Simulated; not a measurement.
Input

```yaml
crystal:
  lattice:
    - [3.1668823378, 0.0, 0.0]
    - [0.0, 3.1668823378, 0.0]
    - [0.0, 0.0, 3.1668823378]
  atoms:
    - { symbol: La, position: [0.0, 0.0, 0.0] }
hamiltonian:
  xc: lda
  pseudopotentials:
    kind: paw
    paw:
      La: "pseudopotentials/La.paw"
basis:
  ecutwfc: 420
  fft_grid_basis: typed
kpoints:
  mp_grid: { grid: [16, 16, 16], shift: [0, 0, 0] }
magnetization:
  spin_polarized: false
scf:
  occupations: { method: fermi_dirac, width: 0.1 }
output:
  write_density: true
  write_potential: true
  elf: true
  volumetric_format: npy
```

Terminal output

```
Warning: the record states the generating functional pbe (its physics header spells it `PBE`), which answers neither for hamiltonian.xc's functional nor for the lda family's — results may be inconsistent (PPs are generated against a specific XC)
Engine: dft, aarch64-unknown-linux-gnu
Pseudopotentials: kind: paw
Pseudopotential: La, paw, valence charge 11, recommended cutoff 420 eV (normal) 
Functional definition: SPW92
  exchange = slater_x
  correlation = pw_c
Crystal: 1 atoms, lattice volume = 31.761 Å³
Basis set: ecut = 420 eV, 619 PW (Γ)
Bands: 10, of which v1, the nominal top of the filled ones, is band 6 counted from 1 (5 counted from 0)
Symmetry: 48 space group operations
Space group: Pm-3m (ITA 221), of the structure as read, at distance tolerance 3.2e-5 Å
k-points: 165 of 4096
Non-local potential: La, projectors of the file, l = 0: 3, l = 1: 2, l = 2: 2, l = 3: 3
PAW form: soft (Blöchl's): semilocal exchange-correlation on the pseudo side does not see the compensation charge
PAW frozen core: La, regenerated for the run's functional, and the local potential with it (the file was generated under x = pbe(κ = 0.804, μ = 0.2195149727645171), c = pbe(β = 0.06672455060314922))
PAW one-centre angular grid: La, 590 points (default); XC on 64 Gauss nodes
Initial density: superposition of atomic densities (neutral atoms: chi_scale 0, normalization atom), corrected by the library's trained network
Initial wavefunctions: pseudopotential atomic-orbital guess
Functional: x = slater, c = lda
SCF iter   1: F=—  HF=-6075.736653 eV  |F-HF|=—  |Δ(HF+E_count)|=         —  Δρ=7.20e-3  dr2=1.30e-2  ethr=1.77e-3  ⟨swp⟩=4.1  Hψ=7860  notcnv=0
SCF iter   2: F=—  HF=-6075.732806 eV  |F-HF|=—  |Δ(HF+E_count)|=   3.85e-3  Δρ=3.08e-3  dr2=2.28e-3  ethr=1.18e-4  ⟨swp⟩=3.0  Hψ=4390  notcnv=0
SCF iter   3: F=—  HF=-6075.732323 eV  |F-HF|=—  |Δ(HF+E_count)|=   4.83e-4  Δρ=4.74e-4  dr2=4.19e-5  ethr=2.07e-5  ⟨swp⟩=3.0  Hψ=3285  notcnv=0
SCF iter   4: F=—  HF=-6075.732342 eV  |F-HF|=—  |Δ(HF+E_count)|=   1.96e-5  Δρ=7.00e-5  dr2=1.51e-6  ethr=3.81e-7  ⟨swp⟩=2.4  Hψ=2650  notcnv=0
iter 5 did not close the SCF: its close was put off for the readings that it lacked (scf_convergence_deferred on its scf_iter line)
SCF iter   5: F=-6075.732342 eV  HF=-6075.732342 eV  |F-HF|=7.07e-9  |Δ(HF+E_count)|=   2.31e-8  Δρ=1.64e-5  dr2=3.37e-8  ethr=1.37e-8  ⟨swp⟩=3.0  Hψ=2752  notcnv=0
SCF iter   6: F=-6075.732342 eV  HF=-6075.732342 eV  |F-HF|=3.12e-10  |Δ(HF+E_count)|=  5.18e-10  Δρ=1.33e-6  dr2=4.06e-10  ethr=3.06e-10  ⟨swp⟩=1.1  Hψ=5232  notcnv=0
SCF 1 converged in 6 iterations: F = -6075.732342 eV  dr2 = 4.06e-10
SCF converged after 6 iterations
Free energy (F): -6075.732342 eV
Harris-Foulkes:  -6075.732342 eV  (|F-HF|=3.12e-10)
Internal energy: -6075.671848 eV  (E = F + TS)
E sigma→0 (E₀):  -6075.702095 eV
Entropy (-TS):   -0.060495 eV (-60.495 meV/atom)
Fermi energy:    12.729660 eV
--- Per-component energies (eV) ---
  E_band       = -25.840347
  E_kinetic    = 197.265963
  E_local      = -310.304527  (includes V_loc(G=0)·N_el)
  E_nonlocal   = 99.629785
  E_hartree    = 101.907673
  E_xc         = -139.749697
  E_vxc        = -149.302329  (∫ρ·V_xc dr)
  E_paw        = -5244.230801  (= ΣΔE_a)
  E_vpaw       = -66.944253  (= ΣTr[D̂ρ^β])
  E_aug_tail   = -0.000000  (compensation charges beyond the density's cutoff)
  E_ewald      = -780.512960
  E_core_change = 0.322716  (= ΣΔE_core)
  E_smearing   = -0.060495  (= −TS)
  E_closure    = -0.000000  (closes the sum)
  Σ components = -6075.732342   (vs F -6075.732342, Δ=0.00e0)
--- Band table (eV; the first three rows and the last of 165) ---
  k-point 0: bands = ["-20.3345", "-2.5116", "-2.5116", "-2.5116", "10.0312", "11.3604", "11.3604", "14.7801", "14.7801", "14.7801"]
  k-point 1: bands = ["-20.3207", "-2.6428", "-2.5006", "-2.5006", "10.1461", "11.3885", "11.5242", "14.7645", "14.7861", "14.7861"]
  k-point 2: bands = ["-20.2809", "-2.9989", "-2.4691", "-2.4691", "10.4138", "11.4711", "12.0433", "14.7178", "14.8037", "14.8037"]
  k-point 164: bands = ["-19.2079", "-4.3865", "-4.3865", "-4.3865", "11.3107", "11.3107", "11.3107", "13.8426", "14.9348", "14.9348"]
```

Timing: the run behind this needed 2.2 s (wall time) on 2 threads of Arm Neoverse V1. The host was shared with other jobs. The program was a development build.
